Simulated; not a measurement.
# VN under strain — ¹⁴N nuclear quadrupole resonance

Cell: a COD entry, relaxed with PBE at fixed cell and then changed (z compressed by 2 %, ions relaxed).

```
V N
1.0
     0.00000    2.06400    2.02272
     2.06400    0.00000    2.02272
     2.06400    2.06400    0.00000
V N
1 1
Direct
  0.00000 0.00000 0.00000
  0.50000 0.50000 0.50000
```

Atoms are numbered from 1 in the order listed; like atoms form one site, named after its first atom.

Computed with an electronic-structure code: DFT, PBE, plane waves and PAW, scalar-relativistic, collinear spin, 420 eV cutoff, Γ-centred 19×19×19 k-points, Fermi–Dirac smearing 0.05 eV. Start moments as typed (μB): 2 on each V, none on the rest.

¹⁴N: I = 1, Q = 20.44 mb (year-2017 value). Static lattice, zero field.

(1) The simulated lines lie at 0.225 MHz. What are |C_Q|, η and |V_zz| at N?

## Answers

(1) For I = 1 the lines are ν± = (3/4)|C_Q|(1 ± η/3) and ν₀ = |C_Q|η/2. Here |C_Q| = 0.300 MHz, η = 0.00 and |V_zz| = 0.61 × 10²¹ V/m². The calculation gives V_zz negative; the lines don't show the sign. The site has 6 V at 2.02–2.06 Å.

An axis of threefold or higher order runs through N, so V_zz lies along it and η is zero.

The run finds no gap above 0.1 eV (a metal, or nearly one), so the gradients can move by 10 % or more with the k-mesh. The start moments die out, and the run ends without spin.

Time and hardware: the run behind this (2 atoms in its input) needed 39 s of wall time on one thread of Intel Xeon Platinum 8259CL (Skylake/Cascade Lake), with a peak memory of 0.64 GiB. The command was `dft run input.yaml --threads 1 --pin off --max-ram 3072MiB --backend cpu --events-out ev --progress --plain --runs-dir out`. The host was shared, and the program was a development build.
